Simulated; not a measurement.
La, one cell by several methods

```
La
1.0
     0.00000    2.64105    2.64105
     2.64105    0.00000    2.64105
     2.64105    2.64105    0.00000
La
1
Direct
  0.00000 0.00000 0.00000
```

The structure comes from a relaxation in the same program, started in the fcc type, and has space group Fm-3m. Whether it is a known phase or the ground state wasn't checked.

No spin–orbit coupling, which matters for the heavy atoms here.

All numbers are computed: DFT, r2SCAN, PAW with the program's default frozen-core files, scalar-relativistic; DFT, r2SCAN, all-electron LAPW, scalar-relativistic.

For PAW: a Γ-centred 13×13×13 k mesh, Fermi–Dirac smearing of 0.08 eV, cutoff 500 eV, no spin polarisation; the PAW files were made with PBE, and the program remakes their frozen cores for this functional. LAPW targets a basis error of 0.5 meV/atom. The runs share mesh, smearing and spin set-up. Plane-wave (PAW) pressures include the program's estimate of the Pulay term.

Stress and pressure are positive in compression.

Levels count from the Fermi level.

```
                      quantity     PAW    LAPW
                pressure (GPa)    0.04    0.08
highest filled level at Γ (eV)  -3.291  -3.292
  lowest empty level at Γ (eV)   1.516   1.554
highest filled level at W (eV)  -0.909  -0.911
  lowest empty level at W (eV)   0.473   0.474
highest filled level at X (eV)  -1.485  -1.488
  lowest empty level at X (eV)   2.197   2.240
```

PAW's pressure differs from the LAPW value by -0.04 GPa.

Cost: of two timed runs behind this, the shorter took 9.1 s of wall time and the longer 12 s, on one thread (processor not recorded). Launch command: `dft run input.yaml --threads 1 --pin off --max-ram 2048MiB --backend cpu --events-out ev --progress --plain --runs-dir out`. The program was a development build.
